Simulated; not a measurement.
A single-point run of the program (plane waves, PAW) on In₄As₃N, ordered on the zincblende lattice (P-43m) with 8 atoms a cell, with the lines that name the functional removed. Cell and atoms come from a relaxation with r2SCAN.

```xyz
8
Lattice="5.8250 0.0000 0.0000 0.0000 5.8250 0.0000 0.0000 0.0000 5.8250" Properties=species:S:1:pos:R:3 pbc="T T T"
N     0.0000    0.0000    0.0000
In    4.5218    4.5218    4.5218
As    2.9125    2.9125    0.0000
In    1.3032    1.3032    4.5218
As    2.9125    0.0000    2.9125
In    1.3032    4.5218    1.3032
As    0.0000    2.9125    2.9125
In    4.5218    1.3032    1.3032
```

```
Crystal: 8 atoms, lattice volume = 197.645 Å³
Basis set: ecut = 420 eV, 3887 PW (Γ)
Bands: 57, of which v1, the nominal top of the filled ones, is band 51 counted from 1 (50 counted from 0)
Symmetry: 24 space group operations
Space group: P-43m (ITA 215)
k-points: 10 of 64 (time reversal used)
hybrid outer 1: dexx = +4.092e-2 eV, tail = 1.73e-4 eV
hybrid outer 2: dexx = +3.169e-6 eV, tail = 7.09e-8 eV, Δε = 2.25e-3 eV, ΔF = 6.89e-4 eV/Å
hybrid SCF converged: 2 outer / 16 inner (+9 warm-up)
Free energy (F): -37363.222864 eV
Internal energy: -37363.221624 eV  (E = F + TS)
E sigma→0 (E₀):  -37363.222244 eV
Entropy (-TS):   -0.001240 eV (-0.155 meV/atom)
Fermi energy:    7.830972 eV
--- Per-component energies (eV) ---
  E_band       = -1173.340526
  E_kinetic    = 1408.352666
  E_local      = -11006.695237
  E_nonlocal   = -497.152164
  E_hartree    = 5207.784005
  E_xc         = -921.623345
  E_vxc        = -566.402448
  E_exx        = -325.977284
  E_paw        = -22185.337988
  E_vpaw       = -275.058235
  E_ewald      = -9042.314531
  E_core_change = -0.257964
  E_smearing   = -0.001240
--- Forces (eV/Å), atoms counted from 1 ---
  atom   1  N       0.00000      0.00000      0.00000
  atom   2  In      0.00881      0.00881      0.00881
  atom   3  As      0.00000      0.00000      0.00000
  atom   4  In    -0.00881    -0.00881      0.00881
  atom   5  As      0.00000      0.00000      0.00000
  atom   6  In    -0.00881      0.00881    -0.00881
  atom   7  As      0.00000      0.00000      0.00000
  atom   8  In      0.00881    -0.00881    -0.00881
--- Stress (GPa, compression-positive) ---
       -0.231433       0.000000       0.000000
        0.000000      -0.231433       0.000000
        0.000000       0.000000      -0.231433
  P = ⅓ Tr σ = -0.2314 GPa (-2.314 kbar)
--- Band table (eV; the first three rows and the last of 10) ---
  k-point 0: bands = […, 5.3896, 5.3896, 5.3896, 7.3599, 7.8174, 7.8174, 7.8174, 9.5549, 9.5549, 10.8989, …]
  k-point 1: bands = […, 4.9001, 5.4314, 5.4314, 6.0198, 7.3530, 7.3530, 9.0936, 9.9850, 10.7828, 11.0904, …]
  k-point 2: bands = […, 4.5161, 5.1220, 5.6898, 5.6898, 6.8209, 6.8209, 10.2915, 10.4122, 11.1396, 11.6253, …]
  k-point 9: bands = […, 5.5497, 6.9721, 6.9721, 6.9721, 7.5506, 7.5506, 7.9195, 10.1604, 10.1604, 10.1604, …]
```

The file bands.tsv (bands near the Fermi energy, numbered from 0, rounded):
```tsv
# k_distance	band_46	band_47	band_48	band_49	band_50	band_51	band_52	band_53	band_54
# fermi_ev = 7.830940
# [0, 0, 0] at k_distance = 0.000000
# [0, 0.5, 0] at k_distance = 0.539330
# [0.5, 0.5, 0] at k_distance = 1.078660
# [0.5, 0.5, 0.5] at k_distance = 1.617990
# [0.45, 0.45, 0.45] at k_distance = 1.711405
# levels_relative_to = fermi_ev
0.000	-2.441	-2.441	-0.471	-0.014	-0.014	-0.014	1.724	1.724	3.068
0.539	-2.709	-2.141	-2.141	-1.010	-1.010	2.461	2.581	3.309	3.794
1.079	-2.576	-1.914	-1.914	-0.994	-0.324	2.264	3.178	3.973	3.973
1.618	-0.859	-0.859	-0.859	-0.280	-0.280	0.089	2.329	2.329	2.329
1.711	-0.994	-0.994	-0.912	-0.361	-0.361	0.243	2.354	2.545	2.545
```
In order the rows are Γ, X, M, R, Γ–R (0.90).

Problem. Which level of theory was used?
A. r2SCANh
B. HSE06
C. r2SCAN0
D. r2SCAN

Solution. B. HSE06. The exchange loop and the term E_exx show exact exchange. HSE06 gives a gap of zero: filled and empty bands touch at Γ. (Only one starting filling was tried, which a hybrid may keep.) Among hybrids the size of the gap and of E_exx follows the share and range of exact exchange. The stress of a hybrid is loosely converged here. Within one family of functionals the choice rests on the size of the gap and stress, not on a line of the log.

Run as `dft run input.yaml --threads 4 --pin off --max-ram 6451MiB --backend cpu --events-out ev --progress --plain --runs-dir out`. It took 2.6 min on 4 threads of Arm Neoverse V2, with other jobs on the host; peak host memory 3.9 GiB.

All values are calculated for a non-magnetic cell, which may be hypothetical.

No spin-orbit coupling is included; it can move band edges with weight on the heavy atoms by tenths of an eV.

The meshes of the hybrids are coarse, so their gaps aren't converged to the digits shown.
